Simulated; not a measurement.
Space group P-6m2 (No. 187). a = 3.482 Å, b = 3.482 Å, c = 15.670 Å, α = 90.00°, β = 90.00°, γ = 120.00°
```tsv
atom	site	symmetry	x	y	z
Zr	2h	3m.	0.3333	0.6667	0.1414
Zr	2h	3m.	0.3333	0.6667	0.6202
Ag	1a	-6m2	0.0000	0.0000	0.0000
Se	1b	-6m2	0.0000	0.0000	0.5000
Se	2i	3m.	0.6667	0.3333	0.2594
```

Equation of state of this Zr$_{4}$AgSe$_{3}$ structure (not necessarily the ground state), with shape and atoms relaxed at each volume where symmetry leaves them free. It has no gap at any of these volumes. The calculation used DFT PBE, scalar-relativistic, plane waves, PAW.

Plane waves to 420 eV, a k mesh through Γ of 12×12×2 on the computed 8-atom cell and Gaussian smearing (0.10 eV); no spin polarisation.

```json
{"V (Å³/atom)": "18.101", "E − E(largest V) (meV/atom)": "63.96", "P (GPa)": "17.69"}
{"V (Å³/atom)": "18.718", "E − E(largest V) (meV/atom)": "6.94", "P (GPa)": "12.16"}
{"V (Å³/atom)": "19.335", "E − E(largest V) (meV/atom)": "-30.40", "P (GPa)": "7.45"}
{"V (Å³/atom)": "19.952", "E − E(largest V) (meV/atom)": "-50.95", "P (GPa)": "3.43"}
{"V (Å³/atom)": "20.569", "E − E(largest V) (meV/atom)": "-57.20", "P (GPa)": "0.00"}
{"V (Å³/atom)": "21.186", "E − E(largest V) (meV/atom)": "-51.28", "P (GPa)": "-2.91"}
{"V (Å³/atom)": "21.803", "E − E(largest V) (meV/atom)": "-35.02", "P (GPa)": "-5.39"}
{"V (Å³/atom)": "22.626", "E − E(largest V) (meV/atom)": "0.00", "P (GPa)": "-8.09"}
```

Problem. Fit a third-order Birch–Murnaghan equation, E = E0 + (9V0B0/16)·[(x − 1)³B0' + (x − 1)²(6 − 4x)] with x = (V0/V)^(2/3), to E(V).

Solution. V0 = 20.56 Å³/atom, B0 = 105 GPa, B0' = 4.4.

Spin polarisation was left out, and a magnetic state may lie lower.

The cell was found from a structure generator's guess, not taken from experiment.

Run times: of two of the runs behind this (PBE cell relaxation; inputs of 8 atoms), the shorter took 3.8 min of wall time and the longer 5 min, on one thread of Intel Xeon at 2.7 GHz. Launch command: `dft run input.yaml --threads 1 --pin off --max-ram 2560MiB --backend cpu --events-out ev --progress --plain --runs-dir out`. The hosts were shared with other jobs. The program was a development build.
